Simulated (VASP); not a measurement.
The system is ZnP.

```xyz
2
Lattice="3.4194 0.0000 0.0000 0.0000 3.4194 0.0000 0.0000 0.0000 3.4194" Properties=species:S:1:pos:R:3 pbc="T T T"
Zn    0.0000    0.0000    0.0000
P     1.7097    1.7097    1.7097
```

The cell was built by a generator and needn't be a form met in nature.

Base run:

* Program: VASP 6.6.1
* Functional: SCAN
* Potentials or basis: VASP PAW PBE potentials, release 64 (Zn, P)
* Cutoff: 520 eV
* k mesh: 8 × 8 × 8
* Occupations: fermi-dirac, width 0.05 eV
* Spin: no spin polarisation

Its results: pressure -13.9 GPa.

After a change of settings the same cell gave: pressure -13.4 GPa. Which change was it?
A. functional from SCAN to revPBE
B. functional from SCAN to r2SCAN
C. functional from SCAN to PBEsol
D. functional from SCAN to LDA; potentials or basis from VASP PAW PBE potentials, release 64 (Zn, P) to VASP PAW LDA potentials, release 64 (Zn, P)

B.

Caveats: the PAW data sets were made with another functional, which shifts forces and pressure a little.

Runs at the PBE level aren't shown here.

Timing: 11 timed runs behind this (inputs of 2 atoms) needed 24 s to 2.3 min of wall time each (median 26 s), on one MPI rank of Intel Xeon Platinum 8488C (Sapphire Rapids). Of these: LDA band structure, 24 s; SCAN band structure, 1.8 min. This isn't a like-for-like benchmark. The hosts were shared, so the times are rough.
